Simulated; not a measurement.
## Property card for Al$_{3}$Cu

Theory: DFT PBE, scalar-relativistic, plane waves, PAW.

Cutoff 420 eV; k points 10×10×16 on the computed 4-atom cell (Γ-centred); Gaussian smearing, width 0.10 eV; no spin polarisation.

The structure is relaxed at this level of theory with its symmetry kept, and needn't be the ground state of this composition.

```cif
data_structure
_symmetry_space_group_name_H-M 'P 1'
_symmetry_Int_Tables_number 1
_cell_length_a 4.7661
_cell_length_b 4.7661
_cell_length_c 2.8267
_cell_angle_alpha 90.000
_cell_angle_beta 90.000
_cell_angle_gamma 109.670
_cell_volume 60.46
loop_
_atom_site_label
_atom_site_type_symbol
_atom_site_fract_x
_atom_site_fract_y
_atom_site_fract_z
_atom_site_occupancy
Al1 Al 0.00000 0.50000 0.00000 1
Al2 Al 0.50000 0.00000 0.00000 1
Al3 Al 0.50000 0.50000 0.50000 1
Cu1 Cu 0.00000 0.00000 0.50000 1
```

* Space group: Cmmm (No. 65)
* Volume per atom: 15.12 Å³
* Formation energy from the elements' standard states (uncorrected): -0.046 eV/atom
* Kohn–Sham band gap: none (metal)
* Density of states at the Fermi level: 1.5 states/eV per cell
* Orbital (Löwdin) character within 0.5 eV of the Fermi level: Al 3p 55 %, Al 3s 24 %, Cu 3d 8 %, unprojected 8 %
* Bader charge by site (e): Al (2 in the cell) 0.26, Al (1 in the cell) 0.20, Cu (1 in the cell) -0.72

The cell was found from a structure generator's guess, not taken from experiment. Löwdin shares on free-atom orbitals overweight diffuse shells.

Wall-clock times with 4 atoms in the input, where recorded: PBE cell relaxation, 35 s; PBE single point, 71 s. They ran on one thread of Arm Neoverse V2. Launch command: `dft run input.yaml --threads 1 --pin off --max-ram 3072MiB --backend cpu --events-out ev --progress --plain --runs-dir out`. This isn't a like-for-like benchmark. The hosts were shared, and the program was a development build.
